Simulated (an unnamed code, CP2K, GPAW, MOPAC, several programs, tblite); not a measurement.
## Al4SbP3 (ordering on zincblende) from semi-empirical methods to plane-wave DFT

Al4SbP3, ordered on the zincblende lattice (P-4m2) with 8 atoms a cell, relaxed with r2SCAN in the unnamed code, was computed with several methods. Space group P-4m2 (No. 115), tetragonal; conventional cell a = 3.997 Å, c = 11.283 Å, 22.53 Å³ an atom. Around P lie 4 Al at 2.40 Å; around Al lie 4 P at 2.40 Å; around Al lie 2 P at 2.40 Å and 2 Sb at 2.60 Å; around Sb lie 4 Al at 2.60 Å. The cell comes from a prototype generator: it can be a known phase or a hypothetical one. Spin polarisation is off.

Space group P-4m2 (No. 115). a = 3.997 Å, b = 3.997 Å, c = 11.283 Å, α = 90.00°, β = 90.00°, γ = 90.00°
```
atom  site  symmetry       x       y       z
   P    2e      2mm.  0.0000  0.0000  0.2350
  Al    2g      2mm.  0.0000  0.5000  0.1174
   P    1b      -4m2  0.5000  0.5000  0.0000
  Al    2g      2mm.  0.0000  0.5000  0.6470
  Sb    1c      -4m2  0.5000  0.5000  0.5000
```

Gaps and times are for a single point on this cell; volume and bulk modulus come from each method's own relaxation or energy curve at fixed shape, which is too stiff where a cell has free coordinates or axes. Times are rough, from shared hosts (Arm Neoverse V2), and each method has its own mesh and cell size. A dagger marks a closed or tiny gap in a crystal that DFT finds insulating: a failure of the method or a wrong SCF state. A double dagger marks a value from a curve with shape and coordinates held. PM6 (MOPAC), PM7 (MOPAC), GFN1-xTB (tblite) treat a cluster of cells at its zone centre, which samples few k points: where these miss a band edge, the gap comes out too large for that reason alone. Gaps from k meshes are read at a limited set of points (mesh, symmetry points, PBE's band edges), so each method's own least gap may be somewhat smaller. xTB and the PM methods were fitted mostly to molecules, and can miss a solid's gap by electronvolts. Minimal bases can be far off for gaps. GLLB-SC's gap includes the derivative discontinuity. d marks a direct gap, i an indirect one (no mark: not told apart), a dash a value that wasn't computed or didn't pass its checks.

| method | kind | gap (eV) | own volume (Å³/atom) | bulk modulus (GPa) | atoms computed | processor time |
| --- | --- | --- | --- | --- | --- | --- |
| light PBE (260 eV, its own mesh) | light plane-wave | 0.70 i | – | – | 8 | 2.1 s |
| PBE/SZV (CP2K) | small basis | 2.29 d | 23.87‡ | 72‡ | 8 | – |
| GFN1-xTB (tblite) | tight binding | 0.00† | – | – | 72 | – |
| PBE | semilocal | 0.72 i | 22.92 | 72‡ | 8 | 12 s |
| PBE/DZVP (CP2K) | small basis | 0.69 i | 22.99‡ | 72‡ | 8 | – |
| PM6 (MOPAC) | semi-empirical | 6.37 | – | – | 72 | – |
| r2SCAN | semilocal | 0.98 i | 22.53 | 80‡ | 8 | 23 s |
| PM7 (MOPAC) | semi-empirical | 2.27 | – | – | 72 | – |
| GLLB-SC (GPAW) | model potential | 1.42 | – | – | 8 | – |

Against r2SCAN (0.98 eV) and with closed or daggered gaps left aside, the nearest gap at the points sampled is that of PBE (-0.26 eV) and the farthest that of PM6 (MOPAC) (+5.38 eV). r2SCAN is only a yardstick of convenience: semilocal gaps usually lie below measured ones, which GLLB-SC and hybrids aim to mend.

Volumes against r2SCAN's: PBE +1.7 %.

Runs without a result: GFN2-xTB (tblite) (single point).

No spin-orbit coupling is included; it can move band edges with weight on the heavy atoms by tenths of an eV.
